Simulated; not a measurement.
Level of theory: DFT PBE, scalar-relativistic, plane waves, PAW. Settings: cutoff 420 eV, Γ-centred meshes spaced at most about 0.3 Å⁻¹, and about 0.25 Å⁻¹ or finer for metals (2π included), Gaussian smearing. No spin polarisation.

The zero of energy is the elements' standard structures at the same level; no fitted shifts are applied. The references include grey tin.

All energies are static (0 K, no zero-point motion). The comparison covers the computed candidates alone. The reference form of Se is held partly by dispersion forces, which this level lacks.

A search for Sn₂GeSe₂ gave 7 distinct relaxed structures. Coordination counts Ge or Se atoms around Sn (for each partner element, those within 1.25 times its shortest distance or 1.15 times the sum of covalent radii, where it is the nearest in units of that sum or under 1.3). Cells relaxed within their symmetry can be saddle points.

Question: Which structure of Sn₂GeSe₂ came out lowest?

Answer: The one with space group P-3m1 (No. 164), reached from: YbZn2Sb2 type (P-3m1). It has a = 3.908 Å, c = 9.677 Å, 25.6 Å³/atom, no gap on the mesh. Around Sn lie 3 Se at 2.97 Å and 3 Sn at 3.32 Å; Ge is surrounded by 6 Se at 2.81 Å; Se has 3 Ge at 2.81 Å and 3 Sn at 2.97 Å. Its energy over the elements is −0.13 eV/atom. Whether it is stable depends on the other phases of the system, which aren't compared here. An observed structure of this formula, if there is one, may be missing.

```yaml
crystal:
  lattice:
    - [3.90841, 0.00000, 0.00000]
    - [-1.95420, 3.38478, 0.00000]
    - [0.00000, 0.00000, 9.67722]
  atoms:
    - { symbol: Sn, position: [0.66667, 0.33333, 0.37391] }
    - { symbol: Sn, position: [0.33333, 0.66667, 0.62609] }
    - { symbol: Ge, position: [0.00000, 0.00000, 0.00000] }
    - { symbol: Se, position: [0.66667, 0.33333, 0.82637] }
    - { symbol: Se, position: [0.33333, 0.66667, 0.17363] }
```

Question: How much higher is the I4/mmm structure with 27.9 Å³/atom and coordination Sn 4 (reached from: TmSi2Ru2 type (I4/mmm))?

Answer: 225 meV/atom. It has no gap on its mesh.

Question: How much higher is the I4/mmm structure with 27.9 Å³/atom and coordination Sn 5 (reached from: HoGe2Rh2 type (I4/mmm))?

Answer: 191 meV/atom. It has no gap on its mesh.

Some types were kept out of the candidates beforehand, so the set may lack a known form.
